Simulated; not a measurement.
Computed with DFT PBE, scalar-relativistic, plane waves, PAW. All cells share a 420 eV cutoff and Γ-centred k meshes spaced at most about 0.3 Å⁻¹ (about 0.25 or finer for metals, 2π included). Cells run with spin keep no moment; the others have no spin polarisation.

These are static total energies at zero pressure.

Compare these two cells of MoF, each relaxed at this level.

1.

```cif
data_structure
_symmetry_space_group_name_H-M 'Fd-3m:1'
_symmetry_Int_Tables_number 227
_cell_length_a 5.8724
_cell_length_b 5.8724
_cell_length_c 5.8724
_cell_angle_alpha 90.000
_cell_angle_beta 90.000
_cell_angle_gamma 90.000
_cell_volume 202.51
loop_
_atom_site_label
_atom_site_type_symbol
_atom_site_symmetry_multiplicity
_atom_site_Wyckoff_symbol
_atom_site_fract_x
_atom_site_fract_y
_atom_site_fract_z
_atom_site_occupancy
Mo1 Mo 8 b 0.00000 0.00000 0.50000 1
F1 F 8 a 0.50000 0.00000 0.50000 1
```

2.

```cif
data_structure
_symmetry_space_group_name_H-M 'R-3m:H'
_symmetry_Int_Tables_number 166
_cell_length_a 2.6737
_cell_length_b 2.6737
_cell_length_c 12.1727
_cell_angle_alpha 90.000
_cell_angle_beta 90.000
_cell_angle_gamma 120.000
_cell_volume 75.36
loop_
_atom_site_label
_atom_site_type_symbol
_atom_site_symmetry_multiplicity
_atom_site_Wyckoff_symbol
_atom_site_fract_x
_atom_site_fract_y
_atom_site_fract_z
_atom_site_occupancy
Mo1 Mo 3 a 0.00000 0.00000 0.00000 1
F1 F 3 b 0.66667 0.33333 0.83333 1
```

**Question.** Which would you expect to be lower, and how large is the difference?

**Answer.** Cell 2 is lower, by 0.33 eV/atom. Cell 1 has space group Fd-3m (No. 227), 12.7 Å³/atom and no gap on its mesh; cell 2 has space group R-3m (No. 166), 12.6 Å³/atom and no gap. Counting F atoms around Mo (those within 1.25 times the shortest such distance or 1.15 times the sum of covalent radii, 1.27 where that leaves under three; a plus sign parts nearer from farther groups; the shortest distance is added where it exceeds 1.18 times the sum of covalent radii), cell 1 has Mo 4+6 from 2.5 Å and cell 2 has Mo 6 from 2.5 Å. In cell 1, Mo has 4 F at 2.54 Å, 4 Mo at 2.54 Å and 6 F at 2.94 Å; around F lie 4 F at 2.54 Å, 4 Mo at 2.54 Å and 6 Mo at 2.94 Å. In cell 2, Mo is surrounded by 6 F at 2.55 Å and 6 Mo at 2.67 Å; around F lie 6 Mo at 2.55 Å and 6 F at 2.67 Å. Both come from invented guesses. The lowest form computed isn't among them: it has space group P-6m2 (No. 187), 12.4 Å³/atom and lies 44 meV/atom below the best shown.

Cells relaxed within their symmetry can be saddle points. Some candidate types were left out of the draw beforehand, so a known form may be missing.
